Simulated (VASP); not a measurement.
A run of VASP 6.6.1 is set up as follows.

Contents of INCAR:

```
ALGO = Normal
EDIFF = 1E-6
ENCUT = 520
ISIF = 2
ISMEAR = 0
KPAR = 8
LASPH = T
LCHARG = F
LMIXTAU = T
LREAL = F
LWAVE = F
METAGGA = R2SCAN
NELM = 150
PREC = Accurate
SIGMA = 0.1
```

KPOINTS

```
k-points
0
Gamma
  6 6 6
```

File POSCAR:

```
ZrTaO4
1.0
    5.1278800000      0.0000000000      0.0000000000
    0.0000000000      5.1412100000      0.0000000000
   -1.1225380000      0.0000000000      5.2319850000
Zr Ta O
2 2 8
Direct
    0.2808190000      0.0472960000      0.4558710000
    0.7191810000      0.5472960000      0.5441290000
    0.7192520000      0.9476000000      0.0403740000
    0.2807480000      0.4476000000      0.9596260000
    0.0765240000      0.3381990000      0.6088450000
    0.9234760000      0.8381990000      0.3911550000
    0.5618590000      0.2491380000      0.2587900000
    0.4381410000      0.7491380000      0.7412100000
    0.9431320000      0.6720320000      0.9105670000
    0.0568680000      0.1720320000      0.0894330000
    0.5641810000      0.2457340000      0.7763260000
    0.4358190000      0.7457340000      0.2236740000
```

Potentials or basis: VASP PAW PBE potentials, release 64 (Zr_sv, Ta_pv, O).

Launch:

```console
$ cat potpaw_PBE.64/Zr_sv/POTCAR potpaw_PBE.64/Ta_pv/POTCAR potpaw_PBE.64/O/POTCAR > POTCAR
$ mpirun -np 8 vasp_std > vasp.out
```

Task: What does it give for the band gap on the k mesh?

Result: None (metal or under the smearing width).

Task: What does it give for the pressure?

Result: -4.4 GPa.

Stress tensor (GPa, compression positive):
```
-4.44  0.00  0.01
 0.00 -4.37  0.00
 0.01  0.00 -4.32
```

Caveat: the PAW data sets were made with another functional, which shifts forces and pressure a little. The run has no spin-orbit coupling, so splittings on Ta are missing.

Time and hardware: the r2SCAN single point behind this (12 atoms in its input) needed 6 min (wall time) on 8 MPI ranks of Intel Xeon Platinum 8559C (Emerald Rapids). The host was shared, so the time is rough.
